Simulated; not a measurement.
La₃YN₄ (ordering on wurtzite) by several functionals

All numbers come from a PAW code. These are computed values for a non-magnetic cell that may be hypothetical; none is a measurement.

La₃YN₄ as one 8-atom ordering (Pm) on the wurtzite lattice, relaxed with r2SCAN. Space group Pm (No. 6), monoclinic; a = 5.691 Å, b = 4.086 Å, c = 7.143 Å, β = 90.0° in the conventional setting, 20.76 Å³ an atom. Y has 4 N at 2.27–2.35 Å; La has 4 N at 2.44–2.51 Å; La has 4 N at 2.41–2.51 Å; La has 4 N at 2.40–2.51 Å; N has 1 Y at 2.27 Å and 3 La at 2.40–2.41 Å; N has 4 La at 2.42–2.45 Å; N has 2 Y at 2.35 Å and 2 La at 2.51 Å; N has 1 Y at 2.31 Å and 3 La at 2.44–2.51 Å.

On this one geometry the levels give:
```tsv
level	k mesh	gap (eV)	kind	edges	least direct gap (eV)	rough cost
PBE	4×6×4	1.41	indirect	D → Γ	1.69	70 core-seconds
PBE+SOC	4×6×4	1.39	indirect	D → Γ	1.64	6 core-minutes
r2SCAN	4×6×4	1.76	indirect	D → Γ	2.00	80 core-seconds
HSE06	4×4×2	2.42	indirect	D → Γ	2.69	11 core-minutes
PBE0	4×4×2	3.10	indirect	D → Γ	3.40	11 core-minutes
```
PBE: smearing of 0.02 eV; the others have fixed occupations.
Wave cutoffs: 420 eV, 500 eV (r2SCAN).
Costs come from shared machines and give only the order; PBE's includes the band path. The runs had 4 threads of Arm Neoverse V1, on a shared host.

HSE06 gives an indirect gap of 2.42 eV, from D to Γ; the least direct gap is 2.69 eV at D. Spin-orbit coupling changes the PBE gap by -0.012 eV, to 1.39 eV.

r2SCAN covers 35 % of the step from PBE to HSE06, while HSE06 needs about 9 times r2SCAN's rough cost (on a coarser mesh). Spin-orbit coupling moves the least or the direct gap by up to 0.04 eV, so it can be left out where a tenth of an eV counts. All these functionals give a gap of the same kind, indirect.

Only the levels marked +SOC include spin-orbit coupling.
